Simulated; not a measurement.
LaCoSi: settings compared

Run with:

```bash
dft run input.yaml --threads 1 --pin off --max-ram 2560MiB --backend cpu --events-out ev --progress --plain --runs-dir out
```

Input:

```yaml
crystal:
  lattice:
    - [4.169729, 0.0, 0.0]
    - [0.0, 4.169729, 0.0]
    - [0.0, 0.0, 6.843448]
  atoms:
    - { symbol: Co, position: [0.75, 0.25, 0.0] }
    - { symbol: Co, position: [0.25, 0.75, 0.0] }
    - { symbol: La, position: [0.25, 0.25, 0.676] }
    - { symbol: La, position: [0.75, 0.75, 0.324] }
    - { symbol: Si, position: [0.25, 0.25, 0.173] }
    - { symbol: Si, position: [0.75, 0.75, 0.827] }
  symmetry: { tolerance: 0.0003 }
kpoints:
  mp_grid: { grid: [4, 4, 3], shift: [0, 0, 0] }
magnetization:
  spin_polarized: false
scf:
  occupations: { method: fermi_dirac }
hamiltonian:
  pseudopotentials: { kind: paw }
  xc: pbe
basis:
  ecutwfc: 420
output:
  forces: true
  stress: true
  eigenvalues: true
```

Origin of the cell: a known structure type with other elements, at an estimated volume, so it need not be a known compound.

The smearing width isn't typed, so it takes its default of 0.1 eV.

Output of this run (shortened):

```
Pseudopotentials: kind: paw
Pseudopotential: Co, paw, valence charge 17, recommended cutoff 420 eV (normal), Co.paw
Pseudopotential: La, paw, valence charge 11, recommended cutoff 420 eV (normal), La.paw
Pseudopotential: Si, paw, valence charge 4, recommended cutoff 420 eV (normal), Si.paw
Functional definition: PBE
  exchange = pbe_x(kappa = kappa, mu = beta*pi^2/3)
  correlation = pbe_c(beta = beta)
Crystal: 6 atoms, lattice volume = 118.985 Å³
Basis set: ecut = 420 eV, 2295 PW (Γ), exchange–correlation on 60×60×96 points (8 copies of the dense FFT grid, shifted against one another)
Bands: 39, of which v1, the nominal top of the filled ones, is band 32 counted from 1 (31 counted from 0)
Symmetry: 16 space group operations
Space group: P4/nmm (ITA 129), of the structure as read, at distance tolerance 1.5e-3 Å
[… 7 lines left out …]
Initial density: superposition of atomic densities (neutral atoms: chi_scale 0, normalization atom), corrected by the library's trained network
Functional: x = pbe(κ = 0.804, μ = 0.219515), c = pbe(β = 0.066725)
SCF iter   1: F=—  HF=-24028.048845 eV  Δρ=1.05e-2  dr2=1.89e-1
SCF iter   2: F=—  HF=-24028.043410 eV  Δρ=3.62e-3  dr2=3.05e-2
SCF iter   3: F=—  HF=-24028.042130 eV  Δρ=6.82e-4  dr2=1.22e-3
SCF iter   4: F=—  HF=-24028.042149 eV  Δρ=3.37e-4  dr2=1.25e-4
SCF iter   5: F=—  HF=-24028.042136 eV  Δρ=1.02e-4  dr2=8.48e-6
SCF iter   6: F=—  HF=-24028.042103 eV  Δρ=6.18e-5  dr2=4.30e-6
SCF iter   7: F=—  HF=-24028.042103 eV  Δρ=2.34e-5  dr2=8.49e-7
SCF iter   8: F=—  HF=-24028.042103 eV  Δρ=1.14e-5  dr2=2.29e-7
SCF iter   9: F=-24028.042103 eV  HF=-24028.042103 eV  Δρ=1.89e-6  dr2=6.61e-9
SCF 1 converged in 9 iterations: F = -24028.042103 eV  dr2 = 6.61e-9
SCF converged after 9 iterations
Free energy (F): -24028.042103 eV
Harris-Foulkes:  -24028.042103 eV  (|F-HF|=5.53e-9)
Internal energy: -24027.849031 eV  (E = F + TS)
E sigma→0 (E₀):  -24027.945567 eV
Entropy (-TS):   -0.193072 eV (-32.179 meV/atom)
Fermi energy:    12.638023 eV
--- Per-component energies (eV) ---
  E_band       = -674.046783
  E_kinetic    = 1379.685022
  E_local      = -10385.226242  (includes V_loc(G=0)·N_el)
  E_nonlocal   = 1151.883822
  E_hartree    = 4547.961646
  E_xc         = -709.721923
  E_vxc        = -802.610498  (∫ρ·V_xc dr)
  E_paw        = -14890.628779  (= ΣΔE_a)
  E_vpaw       = -1113.692548  (= ΣTr[D̂ρ^β])
  E_aug_tail   = 0.000181  (compensation charges beyond the density's cutoff)
  E_ewald      = -5121.802758
  E_smearing   = -0.193072  (= −TS)
  Σ components = -24028.042103   (vs F -24028.042103, Δ=0.00e0)
--- Forces (eV/Å), atoms counted from 1 ---
  atom   1  Co     0.000000     0.000000     0.000000
  atom   2  Co     0.000000     0.000000    -0.000000
  atom   3  La     0.000000     0.000000     0.491088
  atom   4  La     0.000000     0.000000    -0.491088
  atom   5  Si     0.000000     0.000000    -0.303645
  atom   6  Si    -0.000000     0.000000     0.303645
  max |Σ_I F_I| component: 5.55e-17 eV/Å
--- Stress (GPa, compression-positive) ---
       -3.990429       0.000000       0.000000
        0.000000      -3.990429       0.000000
        0.000000       0.000000       0.295590
  P = ⅓ Tr σ = -2.5618 GPa (-25.618 kbar)
```

The same input was run again with these changes:

1. `hamiltonian.hubbard` default → { sites: [{ species: La, l: f, u_eff: 8.0 }], double_counting: fll }; `crystal.symmetry` { tolerance: 0.0003 } → { detect: false }; `scf.mixing.preconditioner` default → kerker
2. `scf.occupations.method` fermi_dirac → cold; `scf.occupations.width` default → 0.001; `hamiltonian.pseudopotentials` { kind: paw } → { kind: nc, accuracy: standard }
3. `crystal.lattice` scaled; `scf.max_iter` default → 75

```csv
run,end,SCF iterations,P (GPa),max force component (eV/Å),moment (μB),ΔE(σ→0) (meV/atom)
base,converged,9,-2.56,0.491,–,0
1,converged,14,-0.77,0.377,–,–
2,converged,18,-15.01,1.725,–,–
3,SCF not converged,73,–,–,–,–
```

Energies are compared only where functional, datasets, charge and starting cell are the same.

Caveats of the base run: no spin polarisation, so a magnetic state may lie lower; no spin-orbit coupling, though heavy elements are present; the k mesh is coarse if the cell is a metal.

Run 2: the cutoff lies below the datasets' advice.

Time of the base run: 3.7 s on 1 thread of Arm Neoverse V2 (shared host), peak memory 0.4 GiB, from the program's own first density.
